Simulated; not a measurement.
CdSe (honeycomb monolayer), relaxed with r2SCAN: 4 runs in a plane-wave code, each a calculation of independent-particle optics. In-plane lattice: a = 4.413 Å, b = 4.413 Å, γ = 120.0°; thickness between the outer nuclei 0.11 Å. Cd has 3 Se at 2.55 Å; Se has 3 Cd at 2.55 Å. Simulation only: spin-unpolarised, and no claim that this is the phase found in nature.

```
CELL_PARAMETERS angstrom
4.41311 0.00000 0.00000
-2.20655 3.82186 0.00000
0.00000 0.00000 24.60000
ATOMIC_POSITIONS crystal
Cd 0.33333 0.66667 0.33106
Se 0.66667 0.33333 0.33561
```
Two periodic directions, a and b.

On meshes this coarse, single peaks can be features of the mesh. No local fields, no excitons; the zone sum runs over the cells of the mesh, and ε∞ includes the bands left out of the spectrum. Up to four peaks are listed, those above 15 % of the tallest and inside the complete range; the four can differ from row to row.

```csv
functional,k mesh,broadening (eV),scissors (eV),range (eV),direct gap on the mesh before scissors (eV),ε∞ xx,ε∞ yy,ε∞ zz,complete up to (eV),tallest peaks of mean ε₂ (eV)
PBE,6×6×1,0.1,0.00,0–12,1.17,2.38,2.38,1.38,12.0,1.30 4.55 6.50 6.95
r2SCAN,6×6×1,0.1,0.00,0–12,1.66,2.02,2.02,1.35,12.0,1.80 5.05 7.00 7.45
LDA,6×6×1,0.1,0.00,0–12,0.96,2.64,2.64,1.38,12.0,1.10 3.65 4.45 6.40
```

**Question.** Estimate from these rows what the further settings give.

| functional | k mesh | broadening (eV) | scissors (eV) | range (eV) |
| --- | --- | --- | --- | --- |
| PBE | 6×6×1 | 0.1 | 0.97 (to HSE06) | 0–12 |

**Answer.**
```json
{"functional": "PBE", "k mesh": "6×6×1", "broadening (eV)": "0.1", "scissors (eV)": "0.97 (to HSE06)", "range (eV)": "0–12", "direct gap on the mesh before scissors (eV)": "1.17", "ε∞ xx": "2.03", "ε∞ yy": "2.03", "ε∞ zz": "1.34", "complete up to (eV)": "12.0", "tallest peaks of mean ε₂ (eV)": "2.30 5.55 7.50 7.95"}
```

A sheet's ε refers to the whole height of the cell: ε − 1 falls as one over that height, zz lacks the depolarisation, and means are over the plane.

The runs are scalar-relativistic, without spin-orbit coupling.

Cost: 4 timed runs behind this (inputs of 2 atoms) took 41 to 69 s of wall time each, on 4 threads of Arm Neoverse V2. Launch command: `dft run input.yaml --threads 4 --pin off --max-ram 5529MiB --backend cpu --events-out ev --progress --plain --runs-dir out`. The hosts were shared, so the times are rough. The program was a development build.
